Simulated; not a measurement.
MoP:

```xyz
2
Lattice="1.5933 -2.3627 0.0000 1.5933 2.3627 0.0000 0.0000 0.0000 4.5504" Properties=species:S:1:pos:R:3 pbc="T T T"
Mo    1.5933    0.0000    2.2752
P     0.0000    0.0000    0.0000
```

The cell was built by a generator and needn't be a form met in nature.

| Item | Value |
| --- | --- |
| Program | unnamed code |
| Task | relaxation of cell and atoms |
| Functional | PBE0 |
| Potentials or basis | built-in PAW |
| Cutoff | 420 eV (not typed: the program's choice for these potentials) |
| k mesh | 5 × 5 × 3 |
| Occupations | fermi-dirac, width 0.05 eV |
| Spin | no spin polarisation |

At the start: volume 17.13 Å³/atom.

**Question.** Where does the relaxation end?

**Answer.** It ends after 8 steps and the volume is 14.01 Å³/atom (-18.2 %); space group Cmmm (No. 65, to 0.05 Å).

Step by step:
| step | energy change (eV) | largest force (eV/Å) | volume (Å³) |
| --- | --- | --- | --- |
| 1 | 0.0000 | 0.0000 | 34.26 |
| 2 | -0.5864 | 0.0000 | 31.31 |
| 3 | -0.9849 | 0.0000 | 29.09 |
| 4 | -1.0935 | 0.0000 | 27.47 |
| 5 | -1.1030 | 0.0000 | 28.06 |
| 6 | -1.1044 | 0.0000 | 28.03 |
| 7 | -1.1044 | 0.0000 | 28.02 |
| 8 | -1.1035 | 0.0000 | 28.02 |

Final structure:
```
Mo P
1.0
     1.52757   -2.34813    0.00000
     1.52757    2.34813    0.00000
     0.00000    0.00000    3.90623
Mo P
1 1
Direct
  0.50000 0.50000 0.50000
  0.00000 0.00000 0.00000
```

Caveat: the k mesh is coarse (spacing up to 0.48 Å⁻¹), so the values aren't converged, least of all with exact exchange; the volume moved by over 15 %; the plane-wave basis is chosen anew once the cell has moved, so the energies of steps on either side of that aren't comparable; the PAW data sets come from PBE, with cores solved anew for the run's functional, which leaves a small shift of forces and pressure.

The PBE0 cell relaxation behind this (2 atoms in its input) took 35 s of wall time on one NVIDIA H100 GPU, with 2 threads of AMD EPYC 7R13 (Zen 3). The host was shared with other jobs. The program was a development build.
